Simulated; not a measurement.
Input

```yaml
crystal:
  lattice:
    - [3.9824903096, 0.0, 0.0]
    - [-1.9912451548, 3.4489377785, 0.0]
    - [0.0, 0.0, 2.3951558179]
  atoms:
    - { symbol: Ni, position: [1.0, 1.0, 0.0] }
    - { symbol: Ni, position: [0.3333333333, 0.6666666667, 0.5] }
    - { symbol: Ni, position: [0.6666666667, 0.3333333333, 0.5] }
hamiltonian:
  xc: pbesol
  pseudopotentials:
    kind: paw
    paw:
      Ni: "pseudopotentials/Ni.paw"
basis:
  ecutwfc: 420
  fft_grid_basis: typed
kpoints:
  mp_grid: { grid: [10, 10, 15], shift: [0, 0, 0] }
magnetization:
  spin_polarized: false
scf:
  occupations: { method: fermi_dirac, width: 0.1 }
  lower_state_search: "off"
output:
  stress: true
  write_density: true
  write_potential: true
  elf: true
  volumetric_format: npy
```

and its output:

```
Warning: the record states the generating functional pbe (its physics header spells it `PBE`), which answers neither for hamiltonian.xc's functional nor for the pbesol family's — results may be inconsistent (PPs are generated against a specific XC)
Engine: dft, x86_64-unknown-linux-gnu
Pseudopotentials: kind: paw
Pseudopotential: Ni, paw, valence charge 18, recommended cutoff 420 eV (normal) 
Functional definition: PBEsol
  exchange = pbesol_x
  correlation = pbesol_c
Crystal: 3 atoms, lattice volume = 32.898 Å³
Basis set: ecut = 420 eV, 645 PW (Γ)
Bands: 33, of which v1, the nominal top of the filled ones, is band 27 counted from 1 (26 counted from 0)
Symmetry: 24 space group operations
Space group: P6/mmm (ITA 191), of the structure as read, at distance tolerance 3.2e-5 Å
k-points: 112 of 1500
Non-local potential: Ni, projectors of the file, l = 0: 3, l = 1: 2, l = 2: 3, l = 3: 1
PAW form: soft (Blöchl's): semilocal exchange-correlation on the pseudo side does not see the compensation charge
PAW frozen core: Ni, regenerated for the run's functional, and the local potential with it (the file was generated under x = pbe(κ = 0.804, μ = 0.2195149727645171), c = pbe(β = 0.06672455060314922))
PAW one-centre angular grid: Ni, 590 points (default); XC on 64 Gauss nodes
Initial density: superposition of atomic densities (neutral atoms: chi_scale 0, normalization atom), corrected by the library's trained network
Initial wavefunctions: pseudopotential atomic-orbital guess
Functional: x = pbesol(κ = 0.804, μ = 0.12345679012345678), c = pbesol(β = 0.046)
SCF iter   1: F=—  HF=-17414.536861 eV  |F-HF|=—  |Δ(HF+E_count)|=         —  Δρ=2.88e-2  dr2=1.40e-1  ethr=1.77e-3  ⟨swp⟩=4.8  Hψ=11975  notcnv=0  defer=25
SCF iter   2: F=—  HF=-17414.514873 eV  |F-HF|=—  |Δ(HF+E_count)|=   2.20e-2  Δρ=1.18e-2  dr2=2.85e-2  ethr=2.60e-4  ⟨swp⟩=2.0  Hψ=5088  notcnv=0  defer=34
SCF iter   3: F=—  HF=-17414.510689 eV  |F-HF|=—  |Δ(HF+E_count)|=   4.18e-3  Δρ=1.59e-3  dr2=3.62e-4  ethr=5.28e-5  ⟨swp⟩=2.4  Hψ=5671  notcnv=0  defer=34
SCF iter   4: F=—  HF=-17414.510594 eV  |F-HF|=—  |Δ(HF+E_count)|=   9.42e-5  Δρ=1.07e-3  dr2=1.36e-4  ethr=6.71e-7  ⟨swp⟩=2.3  Hψ=6348  notcnv=0  defer=34
SCF iter   5: F=—  HF=-17414.510573 eV  |F-HF|=—  |Δ(HF+E_count)|=   2.15e-5  Δρ=1.14e-4  dr2=1.69e-6  ethr=2.52e-7  ⟨swp⟩=1.0  Hψ=3676  notcnv=0  defer=34
SCF iter   6: F=—  HF=-17414.510577 eV  |F-HF|=—  |Δ(HF+E_count)|=   4.03e-6  Δρ=2.27e-5  dr2=9.10e-8  ethr=1.85e-10  ⟨swp⟩=12.1  Hψ=31250  notcnv=0
SCF iter   7: F=-17414.510577 eV  HF=-17414.510577 eV  |F-HF|=1.57e-9  |Δ(HF+E_count)|=   7.60e-9  Δρ=4.43e-6  dr2=1.59e-9  ethr=1.69e-10  ⟨swp⟩=6.5  Hψ=24540  notcnv=0
SCF 1 converged in 7 iterations: F = -17414.510577 eV  dr2 = 1.59e-9
SCF converged after 7 iterations
Free energy (F): -17414.510577 eV
Harris-Foulkes:  -17414.510577 eV  (|F-HF|=1.57e-9)
Internal energy: -17414.251505 eV  (E = F + TS)
E sigma→0 (E₀):  -17414.381041 eV
Entropy (-TS):   -0.259072 eV (-86.357 meV/atom)
Fermi energy:    17.664961 eV
--- Per-component energies (eV) ---
  E_band       = -864.405249
  E_kinetic    = 847.826242
  E_local      = -10379.099994  (includes V_loc(G=0)·N_el)
  E_nonlocal   = 1911.429298
  E_hartree    = 4327.321161
  E_xc         = -252.857719
  E_vxc        = -327.222430  (∫ρ·V_xc dr)
  E_paw        = -4785.652240  (= ΣΔE_a)
  E_vpaw       = -1571.983537  (= ΣTr[D̂ρ^β])
  E_aug_tail   = 0.001207  (compensation charges beyond the density's cutoff)
  E_ewald      = -9083.811327
  E_core_change = 0.591867  (= ΣΔE_core)
  E_smearing   = -0.259072  (= −TS)
  E_closure    = 0.000000  (closes the sum)
  Σ components = -17414.510577   (vs F -17414.510577, Δ=0.00e0)
--- Stress (GPa, compression-positive) ---
       -7.974373      -0.000000      -0.000000
       -0.000000      -7.974373      -0.000000
       -0.000000      -0.000000      -7.844456
  P = ⅓ Tr σ = -7.9311 GPa (-79.311 kbar)
--- Band table (eV; the first three rows and the last of 112) ---
  k-point 0: bands = ["-85.1033", "-85.0544", "-84.9593", "-45.7361", "-45.7361", "-45.5785", "-45.5785", "-45.5169", "-45.4705", "-45.4641", "-45.4344", "-45.4344", "8.7053", "13.7801", "14.9018", "14.9018", "14.9209", "14.9209", "15.0588", "15.5180", "16.1028", "16.1028", "16.6245", "16.6245", "16.6788", "16.6788", "17.7429", "17.7429", "23.8795", "23.8795", "23.8950", "23.8950", "26.0490"]
  k-point 1: bands = ["-85.1024", "-85.0536", "-84.9586", "-45.7353", "-45.7353", "-45.5770", "-45.5770", "-45.5242", "-45.4788", "-45.4715", "-45.4346", "-45.4346", "8.8302", "13.8510", "14.8594", "14.8594", "14.8842", "14.8842", "15.1708", "15.5912", "16.0504", "16.0504", "16.6643", "16.6643", "16.6943", "16.6943", "17.7123", "17.7123", "24.0122", "24.0122", "24.0187", "24.0187", "26.0915"]
  k-point 2: bands = ["-85.0999", "-85.0514", "-84.9564", "-45.7330", "-45.7330", "-45.5726", "-45.5726", "-45.5446", "-45.5020", "-45.4923", "-45.4350", "-45.4350", "9.1997", "14.0472", "14.7334", "14.7334", "14.7822", "14.7822", "15.4948", "15.8084", "15.9653", "15.9653", "16.6156", "16.6156", "16.8383", "16.8383", "17.6392", "17.6392", "24.3535", "24.3535", "24.4232", "24.4232", "26.2155"]
  k-point 111: bands = ["-85.0626", "-85.0566", "-84.9419", "-45.7604", "-45.6640", "-45.6560", "-45.6423", "-45.6414", "-45.6122", "-45.5204", "-45.4370", "-45.4348", "13.3660", "14.0537", "14.4219", "14.6085", "14.6228", "14.7675", "15.4956", "15.8677", "16.1429", "16.2757", "16.6897", "17.5952", "17.6561", "17.7383", "17.9167", "19.2611", "20.7426", "21.8034", "23.9890", "24.3917", "25.3035"]
```

Time and hardware: the PBEsol equation of state behind this (3 atoms in its input) took 4.6 s of wall time on 2 threads of Intel Xeon Platinum 8375C (Ice Lake). The host was shared, and the program was a development build.
